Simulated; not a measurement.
# O started in the widest void in β-Ga2O3, 121 atoms, charge +1 (first site at 0.500, 0.546, 0.500 in fractions of the cell)

All numbers come from an electronic-structure code (PAW, plane waves, no spin–orbit coupling) at the single k point (¼, ¼, ¼) without its symmetry partners. The atoms were relaxed with PBEsol in a fixed cell; other functionals are single points on those atoms unless said otherwise. The valence top and gap of the host come from its small cell on a dense mesh, with the band extrema sought between the mesh points, lined up by the mean potential, PBEsol gap 2.22 eV, HSE06 gap 4.12 eV. The charge correction uses an assumed dielectric constant of 10.2.

Cell: a = 12.277 Å, b = 9.142 Å, c = 11.621 Å, α = 90.00°, β = 103.72°, γ = 90.00°.

Nearest atoms after relaxation, from the placed atom (for vacancies from the middle of the vacant sites): O at 1.34 Å, Ga at 1.91 Å, O at 2.45 Å, O at 2.45 Å, Ga at 2.55 Å, Ga at 2.55 Å, O at 2.63 Å, O at 2.63 Å.

Chemical potentials μ are those of reference phases of the elements at zero temperature by the same functional (the usual solids, diamond for C, grey Sn, and the molecules H2, N2, O2, F2, Cl2, Br2 and S8).

| functional | E(defect) − E(host) − Σ nμ + q·E_VBM (eV) | monopole (eV) | alignment (eV) | formation energy at E_F = VBM (eV) | moment (μB) | wall time, shared host |
| --- | --- | --- | --- | --- | --- | --- |
| PBEsol | 2.09 | 0.18 | 0.02 | 2.29 | 1.0 | 57 s on NVIDIA H100 (relaxation) |
| HSE06 | 1.47 | 0.18 | 0.03 | 1.68 | 1.0 | 2.2 min on NVIDIA H100 |

HSE06 one-electron levels near the gap (the ten most localised at most), from the host's valence top, not corrected for the charge's images:

| level (eV) | spin | filling | atoms sharing it | element of the atom with most weight |
| --- | --- | --- | --- | --- |
| -0.27 | up | 1.00 | 34.5 | O |
| -0.25 | down | 1.00 | 22.2 | O |
| -0.22 | up | 1.00 | 25.9 | O |
| -0.16 | up | 1.00 | 16.6 | O |
| -0.16 | down | 1.00 | 16.9 | O |
| -0.07 | down | 1.00 | 21.8 | O |
| -0.05 | down | 1.00 | 32.6 | O |
| -0.01 | up | 1.00 | 34.1 | O |
| 0.09 | down | 1.00 | 14.4 | O |
| 2.66 | down | 0.00 | 2.8 | O |

PBEsol tends to spread a hole over several anions where a hybrid would trap it on one, and single points on PBEsol atoms lack that distortion.

All elements are taken at their own reference at once; growth conditions shift these energies, within the limits that competing phases set.

One k point and a cell of this size can leave errors of several tenths of an eV in such numbers.
